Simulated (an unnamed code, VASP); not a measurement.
# Ga27HN27 (start site: H_i (antibonding, by N)) in two plane-wave programs

Aim: how closely do two programs agree when they are given the same cell, functional and k mesh? The cell is taken from a series of runs on this material, whose earlier steps may have relaxed, scaled, displaced or heated it; both programs get it as it stands.

Method: plane waves, with VASP 6.6.1 beside it; r2SCAN, in the unnamed code.

## Step 1: The structure

The cell holds 55 atoms: 27 Ga, 27 N and 1 H. Cell: a = 9.685 Å, b = 9.685 Å, c = 9.685 Å, α = 60.0°, β = 60.0°, γ = 60.0°. It derives from GaN (GaN (F-43m)). Nearest the centre at fractional (0.461, 0.461, 0.285): N41 at 0.28 Å, H55 at 0.74 Å, Ga17 at 1.96 Å, Ga23 at 1.97 Å, Ga14 at 1.97 Å, N43 at 2.49 Å, N40 at 2.49 Å, N49 at 2.50 Å.

Structure file:

```
Ga N H
1.0
     0.00000    6.84850    6.84850
     6.84850    0.00000    6.84850
     6.84850    6.84850    0.00000
Ga N H
27 27 1
Direct
  0.99961 0.99913 0.00344
  0.99877 0.99827 0.33750
  0.99857 0.99810 0.67160
  0.00045 0.33156 0.00289
  0.99866 0.33178 0.33755
  0.00073 0.33228 0.67138
  0.99962 0.66419 0.00344
  0.99965 0.66528 0.33605
  0.00069 0.66204 0.67135
  0.33205 0.99995 0.00289
  0.33227 0.99816 0.33755
  0.33275 0.00027 0.67138
  0.33201 0.33152 0.00302
  0.32927 0.32878 0.33452
  0.33503 0.33461 0.66287
  0.33249 0.66735 0.99938
  0.32942 0.67309 0.33487
  0.33278 0.66203 0.67144
  0.66467 0.99915 0.00344
  0.66576 0.99917 0.33605
  0.66251 0.00023 0.67135
  0.66783 0.33201 0.99937
  0.67364 0.32893 0.33481
  0.66250 0.33230 0.67144
  0.66774 0.66726 0.99941
  0.66579 0.66531 0.33608
  0.66601 0.66554 0.66935
  0.08181 0.08133 0.08871
  0.08198 0.08149 0.42130
  0.08230 0.08182 0.75377
  0.08178 0.41451 0.08876
  0.08144 0.41543 0.42055
  0.07629 0.41533 0.75945
  0.08237 0.74889 0.08622
  0.08146 0.74883 0.42049
  0.08231 0.74847 0.75376
  0.41499 0.08129 0.08876
  0.41591 0.08096 0.42055
  0.41580 0.07585 0.75943
  0.41529 0.41481 0.08081
  0.44906 0.44854 0.31948
  0.41585 0.41538 0.75974
  0.41512 0.75565 0.08102
  0.41595 0.74874 0.42062
  0.41615 0.74993 0.75050
  0.74937 0.08189 0.08622
  0.74932 0.08099 0.42048
  0.74894 0.08184 0.75376
  0.75615 0.41465 0.08099
  0.74923 0.41546 0.42061
  0.75040 0.41568 0.75049
  0.74937 0.74889 0.08625
  0.74949 0.74901 0.41882
  0.75036 0.74990 0.75048
  0.49168 0.49117 0.19128
```

## Step 2: unnamed code: single point, r2SCAN

The unnamed code runs on its PAW soft_1 files.

With cell and atoms fixed, the geometry can't cause a difference; cores, projectors, grids and the points listed under the comparison can.

Input file input.yaml:

```yaml
crystal:
  checkpoint: "../qm1.relax.run"
  host: checkpoint
basis:
  ecutwfc: 500
  xc_grid: 2
hamiltonian:
  xc: r2scan
  pseudopotentials: { kind: paw, paw: { folder: soft_1 } }
kpoints:
  mp_grid: { grid: [2, 2, 2], shift: [0.5, 0.5, 0.5] }
scf:
  occupations: { method: fixed }
  max_iter: 60
output:
  forces: true
  eigenvalues: true
  charged_corrections: { defect_position: [0.460716, 0.460716, 0.284518] }
checkpoint:
  read: "../qm1.relax.run"
  write: "../qm1.point_neutral.run"
  compress: false
  write_wavefunctions: false
  write_every: 100000
magnetization:
  spin_polarized: true
  initial_magnetization: 1
  spin_locking: { lock_magnetization: hard }
```

On the command line:

```
dft run input.yaml --threads 4 --pin off --max-ram 7536MiB --backend cpu --events-out ev --progress --plain --runs-dir out
```

Numbers of over 12 decimals in the logs are rounded to 6 here.

The program printed:

```text
Warning: This run holds its total moment fixed (magnetization.spin_locking.lock_magnetization: hard) and mixes its density by anderson or broyden (scf.mixing.algorithm, typed or taken by auto). Slabs with a fixed moment have converged under broyden above another state at the same moment, at the default mixing steps and at smaller ones, and under scf.lower_state_search: standard, light or off a state that such a mixer [...]
checkpoint.read: the saved state was converged at a total charge of -1 e, and this run's is 0 e: a saved density that it takes is scaled to its electron count
crystal.checkpoint: the structure is that of <dir>, a `relax` run, at its step 14: its result, under r2scan at a charge of -1 e; 55 atoms read, 0 with a starting moment; this deck's charge is 0 e; crystal.structure_sha256 for this input is
Engine: dft, x86_64-unknown-linux-gnu
Pseudopotentials: kind: paw
Pseudopotential: Ga, paw, valence charge 13, recommended cutoff 500 eV (meta_gga), soft_1/Ga.paw
Pseudopotential: N, paw, valence charge 5, recommended cutoff 500 eV (meta_gga), soft_1/N.paw
Pseudopotential: H, paw, valence charge 1, recommended cutoff 500 eV (meta_gga), soft_1/H.paw
Functional definition: r2SCAN
  parameter k0 = 0.174
  parameter k1 = 0.065
  parameter a1 = 4.9479
  exchange = r2scan_x(k0 = k0, k1 = k1, a1 = a1)
  correlation = r2scan_c
Crystal: 55 atoms, lattice volume = 642.416 Å³
Basis set: ecut = 500 eV, 16361 PW (Γ), exchange–correlation on 144×144×144 points (8 copies of the dense FFT grid, shifted against one another)
Bands: 299, of which v1, the nominal top of the filled ones, is band 244 counted from 1 (243 counted from 0)
Symmetry: 1 space group operations
Space group: P1 (ITA 1), of the structure as read, at distance tolerance 8.6e-5 Å
Magnetic group: BNS 1.1 (UNI 1), of the structure as read, at distance tolerance 8.6e-5 Å
k-points: 4 of 8 (time reversal used)
Non-local potential: Ga, projectors of the file, l = 0: 2, l = 1: 2, l = 2: 3, l = 3: 1
Non-local potential: N, projectors of the file, l = 0: 2, l = 1: 2, l = 2: 1
Non-local potential: H, projectors of the file, l = 0: 2, l = 1: 1
PAW form: soft (Blöchl's): semilocal exchange-correlation on the pseudo side does not see the compensation charge
PAW frozen core: Ga, regenerated for the run's functional (the file was generated under x = pbe(κ = 0.804, μ = 0.219515), c = pbe(β = 0.066725))
PAW frozen core: N, regenerated for the run's functional (the file was generated under x = pbe(κ = 0.804, μ = 0.219515), c = pbe(β = 0.066725))
PAW one-centre angular grid: Ga, 590 points (default); XC on 160 Gauss nodes
PAW one-centre angular grid: N, 302 points (default); XC on 160 Gauss nodes
PAW one-centre angular grid: H, 302 points (default); XC on 160 Gauss nodes
Initial density: read from a saved state, or passed on in memory by an earlier SCF of this step, an earlier step, the calling program or the single point that the run made first
Starting moments: Σ|m| = 1 μB on 55 of 55 sites; this step starts from the density that it was given
Initial wavefunctions: those read from a saved state, or passed on in memory by an earlier step or the calling program
Functional: x = r2scan, c = r2scan; τ floored in thin density (d = 2e-4 eV/Å³)
iter 1 solved again at ethr=2.51e-4 eV; its pass at ethr=3.10e-3 eV (dr2=1.22e0 eV) is discarded
SCF iter   1: F=—  HF=-112774.290016 eV  |F-HF|=—  |Δ(HF+E_count)|=         —  Δρ=7.98e-3 (↑4.80e-3 ↓7.98e-3)  dr2=1.22e0  dr2_τ=3.44e-3  dr2_m=6.41e-2  M=1.000 μB ∫|m|=1.024 μB  β_m=0.30  ethr=2.51e-4  ⟨swp⟩=1.0  Hψ=6640  notcnv=0  defer=404
preconditioner: auto → Resta (q_TF=auto, 2.605 Å⁻¹)  ε∞=4.4  [insulator: Δε(μ)=0.349 eV  Ē_g=17.406 eV  n_scr=180 (ndim 8)  ℏωp=32.3 eV  f_vac=0.002  ε∞_Penn≈4.4]
spin=Collinear: Resta preconditioning applied to the charge; magnetization (m = ρ↑ − ρ↓) channel mixes plain (no charge-response kernel on spin).
SCF iter   2: F=—  HF=-112774.133200 eV  |F-HF|=—  |Δ(HF+E_count)|=   1.57e-1  Δρ=5.58e-3 (↑3.07e-3 ↓5.58e-3)  dr2=4.48e-1  dr2_τ=8.02e-4  dr2_m=4.84e-2  M=1.000 μB ∫|m|=1.038 μB  β_m=0.76  ethr=2.51e-4  ⟨swp⟩=2.0  Hψ=2399  notcnv=0  defer=428  κ⁻¹=1.0e0(r=1)
SCF iter   3: F=—  HF=-112774.211379 eV  |F-HF|=—  |Δ(HF+E_count)|=   7.82e-2  Δρ=1.44e-3 (↑1.15e-3 ↓1.44e-3)  dr2=3.57e-2  dr2_τ=1.58e-4  dr2_m=3.81e-3  M=1.000 μB ∫|m|=1.122 μB  β_m=1.20  ethr=9.19e-5  ⟨swp⟩=3.0  Hψ=4411  notcnv=0  defer=428  κ⁻¹=2.4e-2(r=2)
[...]
k-point 1 ↑: bands = [... 240 lower, 8.3298, 8.4434, 8.5885, 10.5578, 12.4782, 12.8004, 13.0528, 13.4201, ... 51 higher]
  k-point 2 ↑: bands = [... 240 lower, 8.3160, 8.4466, 8.5402, 10.5378, 12.4267, 12.7743, 13.0120, 13.4684, ... 51 higher]
  k-point 3 ↓: bands = [... 240 lower, 8.3403, 8.4778, 8.5596, 11.7375, 12.5282, 12.8512, 13.0904, 13.5496, ... 51 higher]
```

Run time: 2.4 min. Hardware: 4 threads of Intel Xeon Platinum 8559C (Emerald Rapids), shared host; peak memory 5.1 GiB.

Reading the cycles: dr2 is the Hartree energy of the density residual (eV), the measure of convergence; HF is the Harris–Foulkes estimate of the energy, which meets the free energy F at convergence.

## Step 3: VASP: single point, r2SCAN

The same cell, functional and mesh now go to VASP, with its own data sets.

Lines of VASP's logs that name or quote its potential files are left out.

Input file INCAR:

```
SYSTEM = Ga27HN27
PREC = Accurate
ENCUT = 580
EDIFF = 1E-06
NELM = 200
ISMEAR = 0
SIGMA = 0.01
LREAL = Auto
ALGO = Normal
METAGGA = R2SCAN
LASPH = .TRUE.
NBANDS = 282
ISPIN = 2
MAGMOM = -0 0 0 0 0 -0 -0 0 -0 0 0 -0 0 0 0.11 -0 0 -0 -0 0 -0 -0 0 -0 -0 0 0 0 0 0 0 0 0.08 0 0 0 0 0 0.08 0.01 0.03 0.08 0.01 0 0 0 0 0 0.01 0 0 0 0 0 0.02
LORBIT = 11
LWAVE = .FALSE.
LCHARG = .FALSE.
ISIF = 2
ISYM = 0
NUPDOWN = 1
GGA_COMPAT = .FALSE.
LMIXTAU = .TRUE.
```

Input file POSCAR:

```
Ga27HN27
1.0
    0.0000000000      6.8485001922      6.8485001922
    6.8485001922      0.0000000000      6.8485001922
    6.8485001922      6.8485001922      0.0000000000
Ga N H
27 27 1
Direct
    0.9996123107      0.9991334481      0.0034394779
    0.9987659875      0.9982675187      0.3375045438
    0.9985745327      0.9980956997      0.6715977744
    0.0004450080      0.3315570302      0.0028870020
    0.9986555321      0.3317827413      0.3375491821
    0.0007343961      0.3322784531      0.6713788196
    0.9996244173      0.6641874659      0.0034422785
    0.9996539685      0.6652799006      0.3360527071
    0.0006874762      0.6620431733      0.6713539757
    0.3320503282      0.9999463656      0.0028888956
    0.3322703692      0.9981627958      0.3375481472
    0.3327548943      0.0002668675      0.6713767474
    0.3320106258      0.3315217643      0.0030159497
    0.3292711099      0.3287830188      0.3345231205
    0.3350303861      0.3346125513      0.6628690361
    0.3324866067      0.6673480384      0.9993768894
    0.3294175846      0.6730909067      0.3348700547
    0.3327793086      0.6620269684      0.6714431955
    0.6646703090      0.9991457666      0.0034402086
    0.6657614793      0.9991741357      0.3360509742
    0.6625137853      0.0002273573      0.6713456752
    0.6678275626      0.3320110028      0.9993677485
    0.6736412802      0.3289297152      0.3348069734
    0.6625033350      0.3323016271      0.6714378210
    0.6677383906      0.6672643077      0.9994134865
    0.6657929898      0.6653107896      0.3360809038
    0.6660115275      0.6655419609      0.6693478158
    0.0818115482      0.0813264399      0.0887117341
    0.0819750191      0.0814881114      0.4212983139
    0.0822964155      0.0818222798      0.7537739428
    0.0817770965      0.4145064592      0.0887559833
    0.0814424714      0.4154255839      0.4205517194
    0.0762911809      0.4153336660      0.7594468063
    0.0823654554      0.7488916833      0.0862211189
    0.0814648776      0.7488318941      0.4204861446
    0.0823110166      0.7484652034      0.7537588351
    0.4149917917      0.0812922246      0.0887553556
    0.4159066584      0.0809567655      0.4205525209
    0.4158018298      0.0758497293      0.7594315550
    0.4152872283      0.4148083600      0.0808110962
    0.4490620874      0.4485399905      0.3194838993
    0.4158544681      0.4153751159      0.7597434396
    0.4151208379      0.7556484188      0.0810155952
    0.4159507308      0.7487395604      0.4206164660
    0.4161477749      0.7499309783      0.7504970124
    0.7493703240      0.0818893350      0.0862206472
    0.7493238400      0.0809856495      0.4204794518
    0.7489437908      0.0818361755      0.7537554058
    0.7561465844      0.4146451642      0.0809903976
    0.7492269435      0.4154641532      0.4206089926
    0.7504004586      0.4156779565      0.7504893932
    0.7493740081      0.7488937513      0.0862497586
    0.7494894428      0.7490116334      0.4188228716
    0.7503579791      0.7498964657      0.7504756602
    0.4916794785      0.4911659465      0.1912769110
```

Input file KPOINTS:

```
Points of the shifted mesh
8
Reciprocal
 0.2500000000  0.2500000000  0.2500000000 1
 0.2500000000  0.2500000000  0.7500000000 1
 0.2500000000  0.7500000000  0.2500000000 1
 0.2500000000  0.7500000000  0.7500000000 1
 0.7500000000  0.2500000000  0.2500000000 1
 0.7500000000  0.2500000000  0.7500000000 1
 0.7500000000  0.7500000000  0.2500000000 1
 0.7500000000  0.7500000000  0.7500000000 1
```

The projector-augmented-wave data sets are Ga_d, N and H (PBE family, release 64).

On the command line:

```
export OMP_NUM_THREADS=3
mpirun -np 1 vasp_std
```

The program printed:

```text
[banner, memory and clock lines left out]
running    1 mpi-ranks, on    1 nodes
[...]
Offloading initialized ...    1 GPUs detected
[...]
|                                                                             |
|               ----> ADVICE to this user running VASP <----                  |
|                                                                             |
|     You enforced a specific xc type in the INCAR file but a different       |
|     [... a line on the potential file left out ...]
|     I HOPE YOU KNOW WHAT YOU ARE DOING!                                     |
|                                                                             |

 LDA part: xc-table for (None), standard interpolation
 POSCAR, INCAR and KPOINTS ok, starting setup
[...]
entering main loop
       N       E                     dE             d eps       ncg     rms          rms(c)
DAV:   1     0.962027237251E+04    0.96203E+04   -0.19007E+05  9224   0.349E+03
DAV:   2     0.196442645650E+04   -0.76558E+04   -0.73101E+04  9024   0.102E+03
DAV:   3    -0.326500207715E+03   -0.22909E+04   -0.21638E+04 10648   0.354E+02
DAV:   4    -0.676661240841E+03   -0.35016E+03   -0.33887E+03  9952   0.135E+02
[...]
DAV:  21    -0.590983632875E+03   -0.11341E-05   -0.21619E-05 11936   0.153E-02    0.124E-03
DAV:  22    -0.590983625008E+03    0.78668E-05   -0.17907E-06  5944   0.662E-03    0.102E-03
DAV:  23    -0.590983624334E+03    0.67424E-06   -0.31252E-07  5376   0.468E-03
   1 F= -.59098362E+03 E0= -.59098362E+03  d E =-.265883E-17  mag=     1.0000
```

OUTCAR, selected parts (step 3):

```text
  FREE ENERGIE OF THE ION-ELECTRON SYSTEM (eV)
  ---------------------------------------------------
  free  energy   TOTEN  =      -590.9836243341 eV

  energy  without entropy=     -590.9836243341  energy(sigma->0) =     -590.98362433

 magnetization (x)
# of ion       s       p       d       tot
------------------------------------------
    1       -0.000  -0.000   0.000  -0.000
    2        0.001   0.001   0.000   0.001
    3        0.000   0.000   0.000   0.000
    4        0.003   0.004   0.003   0.010
    5        0.001   0.001   0.000   0.001
    6       -0.001  -0.001  -0.000  -0.002
    7       -0.000  -0.000   0.000  -0.000
    8        0.000  -0.000   0.000   0.000
    9       -0.001  -0.001  -0.000  -0.002
   10        0.003   0.004   0.003   0.010
   11        0.001   0.001   0.000   0.001
   12       -0.001  -0.001  -0.000  -0.002
   13        0.003   0.004   0.003   0.010
[...]
--------------------------------------------------
tot          0.251   0.427   0.015   0.693

[... 1 further part left out ...]
```

The run ends at a pressure of -4.76 GPa, with forces up to 1.4 eV/Å.

## Step 4: Differences

Known differences besides the potentials themselves: VASP starts from the moments at which the unnamed code ended; VASP keeps PBE cores, the unnamed code makes them for the functional; fixed occupations in the unnamed code, narrow Gaussian smearing in VASP; the cutoff is 500 eV in the unnamed code and 580 eV in VASP (PREC = Accurate, projectors in real space); site moments are counted in spheres of each program's own size. Total energies have different zeros and are not compared.

Both answers:

| quantity | unnamed code | VASP | difference |
| --- | --- | --- | --- |
| total moment, fixed by the input (μB) | 1.00 | 1.00 | 0.00 |
| moment on Ga15 (μB) | 0.11 | 0.28 | -0.17 |
| moment on N42 (μB) | 0.08 | 0.07 | 0.00 |
| moment on N33 (μB) | 0.08 | 0.07 | 0.00 |
| moment on N39 (μB) | 0.08 | 0.07 | 0.00 |
| moment on N41 (μB) | 0.03 | 0.07 | -0.04 |

Forces on 8 of the 55 atoms, those with the largest forces and the largest differences (eV/Å; atoms numbered as in POSCAR):

| atom | unnamed code x, y, z | VASP x, y, z |
| --- | --- | --- |
| Ga15 | 0.853, 0.855, -0.874 | 0.826, 0.827, -0.846 |
| Ga17 | 0.184, -0.485, 0.479 | 0.196, -0.492, 0.484 |
| Ga23 | -0.482, 0.185, 0.476 | -0.493, 0.200, 0.478 |
| N33 | -0.623, 0.038, 0.631 | -0.633, 0.045, 0.641 |
| N39 | 0.039, -0.623, 0.630 | 0.045, -0.633, 0.640 |
| N41 | 0.708, 0.708, -0.680 | 0.744, 0.744, -0.718 |
| N42 | -0.629, -0.630, -0.032 | -0.640, -0.641, -0.040 |
| H55 | 0.084, 0.084, -0.070 | 0.041, 0.041, -0.030 |

The forces differ by 11 meV/Å r.m.s., which is 4.7 % of the r.m.s. force of 0.242 eV/Å (both taken over all components). The two runs ended with unlike total or site moments, perhaps in different magnetic states; the other differences may follow from that, so they don't measure the programs' precision.

## Step 5: Summary of results

| Item | Value |
| --- | --- |
| difference in moment on Ga15 (single point, r2SCAN) | -0.17 μB |

What this shows: The difference in moment on Ga15 is -0.17 μB (single point, r2SCAN). The runs of the single point, r2SCAN pair ended with unlike moments, so it says little about numerical agreement. What causes the difference of the single point, r2SCAN pair stays open here. How closely two codes agree says nothing of how well the functional describes the real material.

[Lines on the potential files, build, host, timing and source positions are cut from VASP's logs without a mark.]

[Logs are printed without paths, hosts, clocks, repeated set-up lines and the standing remarks that a program may print on its own settings, such as how far it seeks lower states.]

[Hosts, paths, dates, database ids (printed as entryN), source tags and the programs' standing remarks are cut or masked in the printed files.]

[VASP runs that did not converge can be left out without a line of their own.]
